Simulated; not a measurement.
CdI2-type ThF2

Method: PBE, scalar-relativistic; no spin polarisation; PAW, 420 eV, Γ-centred 12×12×6 mesh, 0.05 eV Gaussian smearing; PAW files: the program's generated set soft_2.

```
Th F
1.0
     3.37124    0.00000    0.00000
    -1.68562    2.91958    0.00000
     0.00000    0.00000    6.10490
Th F
1 2
Direct
  0.00000 0.00000 0.00000
  0.33333 0.66667 0.26011
  0.66667 0.33333 0.73989
```

The cell came from substitution into a structure type; whether the compound takes it is for experiment to say.

The geometry was relaxed with PBE and stays fixed; the gap of the first row includes a band path, the others are on their meshes. A negative pressure means that the level wants a smaller cell.

| level | k-mesh | gap (eV) | P (GPa) | f electrons (Löwdin) | rough cost (core-min) |
| --- | --- | --- | --- | --- | --- |
| PBE | 12×12×6 | metal | 0.0 | 0.65 | – |
| HSE06 | 8×8×4 | 0.11 | -1.9 | 0.50 | 5 |
| r²SCAN | 12×12×6, 500 eV | metal | -1.5 | 0.62 | 0.4 |
| PBE with spin–orbit coupling | 12×12×6 | metal | 0.0 | 0.63 | 1.3 |

And under PBEsol (12×12×6): gap, pressure?

Gap zero (metallic), pressure -3.4 GPa; cost about 9 core-seconds.

What do the gap and the pressure become under LDA (12×12×6)?

Gap zero (metallic), pressure -6.0 GPa; cost about 9 core-seconds.

**Reading the ladder.**

The pressures rise from LDA over PBEsol to PBE. The gradient terms favour an uneven density and so weaken the binding; PBEsol's are smaller than PBE's, and LDA has none.

Compounds of this kind are often insulators, so the metal found may come from the functional, which lacks a U or exact exchange, or from the structure.

Gaps under 0.15 eV aren't resolved from a metal at this smearing.

A gap on the mesh alone may close between its points.

The hybrid's mesh is coarser. The hybrid's pressure is less tightly converged. Pressures are a third of the stress tensor's trace; costs are rough, on shared cores.
